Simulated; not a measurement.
# Mg₅CdTe₆ (P-3m1) at 2 levels of theory

One geometry, relaxed with PBE; plane waves with PAW potentials, scalar-relativistic. No spin polarisation. Gaps are the least over mesh and band path; pressure is positive in compression.

```cif
data_structure
_symmetry_space_group_name_H-M 'P-3m1'
_symmetry_Int_Tables_number 164
_cell_length_a 4.2573
_cell_length_b 4.2573
_cell_length_c 20.7419
_cell_angle_alpha 90.000
_cell_angle_beta 90.000
_cell_angle_gamma 120.000
_cell_volume 325.57
loop_
_atom_site_label
_atom_site_type_symbol
_atom_site_symmetry_multiplicity
_atom_site_Wyckoff_symbol
_atom_site_fract_x
_atom_site_fract_y
_atom_site_fract_z
_atom_site_occupancy
Mg1 Mg 2 c 0.00000 0.00000 0.33453 1
Mg2 Mg 2 c 0.00000 0.00000 0.83110 1
Mg3 Mg 1 b 0.00000 0.00000 0.50000 1
Cd1 Cd 1 a 0.00000 0.00000 0.00000 1
Te1 Te 2 d 0.33333 0.66667 0.91276 1
Te2 Te 2 d 0.33333 0.66667 0.25188 1
Te3 Te 2 d 0.33333 0.66667 0.58275 1
```

```json
{"level": "PBE", "cutoff (eV)": "420", "k mesh": "12×12×2", "gap (eV)": "0.46", "pressure (GPa)": "0.0"}
```

Task: What comes out on the same cell with PBEsol?

Result:
```csv
level,cutoff (eV),k mesh,gap (eV),pressure (GPa)
PBEsol,420,12×12×2,0.44,-1.9
```

Spin-orbit coupling matters for the bands of heavy elements and is left out.

Another cell of Mg5CdTe6 relaxed alike, in P-4m2, lies 77 meV/atom lower, so this cell isn't the stable form at this level.

It was reached by relaxing an invented guess, and it needn't be the stable form of this composition.

Wall-clock times with 12 atoms in the input, where recorded: PBE cell relaxation (2 runs), 4.6 to 8.9 min each; PBE single point, 9.7 min; PBEsol single point, 10 min. They ran on one thread of Intel Xeon at 2.5 GHz (Skylake/Cascade Lake). The times give a sense of scale, and aren't a controlled comparison. The hosts were shared, and the program was a development build.
